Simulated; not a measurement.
**Guessed and relaxed cells of MgSeI**

Recipe of this trial structure of MgSeI: Janus sheet modelled on a layer of ZrTe2, with I on the Te sites and Mg on the Zr sites (top face changed I to Se).

Only a and b repeat, and vacuum parts the sheet from its images along c. Symmetry isn't written into the files.

start.cif

```cif
data_structure
_symmetry_space_group_name_H-M 'P 1'
_symmetry_Int_Tables_number 1
_cell_length_a 3.4667
_cell_length_b 3.4667
_cell_length_c 17.0000
_cell_angle_alpha 90.000
_cell_angle_beta 90.000
_cell_angle_gamma 120.000
_cell_volume 176.93
loop_
_atom_site_label
_atom_site_type_symbol
_atom_site_fract_x
_atom_site_fract_y
_atom_site_fract_z
_atom_site_occupancy
Mg1 Mg 0.00000 0.00000 0.50671 1
Se1 Se 0.66667 0.33333 0.58626 1
I1 I 0.33333 0.66667 0.41374 1
```

The calculation used DFT PBE, scalar-relativistic, plane waves, PAW. Cutoff 420 eV, Gaussian smearing, Γ-centred meshes. In-plane cell and atoms relax first on a coarse mesh and then on a finer one. In metals the finer mesh still leaves noise of several meV/atom or more. The steps can't lower the symmetry of their start. No spin polarisation.

end.cif

```cif
data_structure
_symmetry_space_group_name_H-M 'P 1'
_symmetry_Int_Tables_number 1
_cell_length_a 3.7695
_cell_length_b 3.7695
_cell_length_c 31.0454
_cell_angle_alpha 90.000
_cell_angle_beta 90.000
_cell_angle_gamma 120.000
_cell_volume 382.04
loop_
_atom_site_label
_atom_site_type_symbol
_atom_site_fract_x
_atom_site_fract_y
_atom_site_fract_z
_atom_site_occupancy
Mg1 Mg 0.00000 0.00000 0.27999 1
Se1 Se 0.66667 0.33333 0.33067 1
I1 I 0.33333 0.66667 0.21439 1
```

The symmetry stays p3m1 (No. 69). The area per atom grows by 18.2 %, from 3.5 to 4.1 Å². The shortest distance goes from 2.42 Å (Mg–Se) to 2.69 Å (Mg–Se). The energy falls by about 0.59 eV/atom (the start's value is from the coarse mesh). The program sets the height of the box itself, so the height of the cell differs between start and end.

```json
{"Layer group": "p3m1 (No. 69)", "In-plane cell": "a = 3.770 Å, b = 3.770 Å, γ = 120.0°", "Area per atom": "4.10 Å²", "Thickness between the outermost nuclei": "3.61 Å", "Formation energy": "−0.58 eV/atom", "Gap on the 12×12×1 mesh of the 3-atom cell": "0 eV (a metal)"}
```

Energies over the elements count from the elements' standard structures at the same level, with no fitted energy shifts. A negative formation energy is needed for stability but isn't enough: competing phases decide.

The last run used Gaussian smearing of 0.10 eV. Spin–orbit coupling, which can matter for I, is left out. An odd number of electrons in the primitive cell allows no gap without spin; a larger cell or a magnetic state could open one. The cell is a metal run without spin; a magnetic state may lie lower. The reference forms of I and Se are held partly by dispersion forces, which this level lacks. A structure relaxed within its symmetry needn't be a true minimum. In all, the 3 runs took 3.3 min on 1 thread of Arm Neoverse V1, on a shared host.
